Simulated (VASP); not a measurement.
Input of a VASP 6.6.1 run:

INCAR

```
ALGO = Fast
EDIFF = 1E-7
ENCUT = 450
GGA = PS
ISIF = 2
ISMEAR = 0
LASPH = True
LCHARG = True
LELF = True
LREAL = False
LVACPOTAV = True
LVHAR = True
LWAVE = False
NELM = 100
PREC = Accurate
SIGMA = 0.05
```

Contents of KPOINTS:

```
k-points
0
Gamma
  8 8 1
```

The input POSCAR:

```
Si2HC2
1.0
    3.0800000000      0.0000000000      0.0000000000
   -1.5400000000      2.6673580000      0.0000000000
    0.0000000000      0.0000000000     23.7900000000
C Si H
4 4 2
Direct
    1.0000000000      1.0000000000      0.3207920000
    0.3333330000      0.6666670000      0.4250820000
    0.6666670000      0.3333330000      0.5313270000
    0.3333330000      0.6666670000      0.6370710000
    0.3333330000      0.6666670000      0.3457160000
    0.6666670000      0.3333330000      0.4517000000
    0.3333330000      0.6666670000      0.5576380000
    0.0000000000      0.0000000000      0.6629990000
    0.0000000000      0.0000000000      0.7292524128
    0.0000000000      0.0000000000      0.2741110000
```

Potentials or basis: VASP PAW PBE potentials, release 64 (C, Si, H).

The run is started by

```bash
$ cat potpaw_PBE.64/C/POTCAR potpaw_PBE.64/Si/POTCAR potpaw_PBE.64/H/POTCAR > POTCAR
$ mpirun -np 1 vasp_std > vasp.out
```

(1) Predict the band gap on the k mesh.

(2) What does it give for the largest force?

Answers

(1) 2.42 eV, indirect (least direct gap 3.66 eV).

(2) 0.962 eV/Å.

Caveat: the PAW data sets were made with another functional, which shifts forces and pressure a little.

Timing: the PBEsol single point behind this (10 atoms in its input) took 2.1 min (wall time) on one MPI rank of Intel Xeon Platinum 8488C (Sapphire Rapids). The host was shared with other jobs.
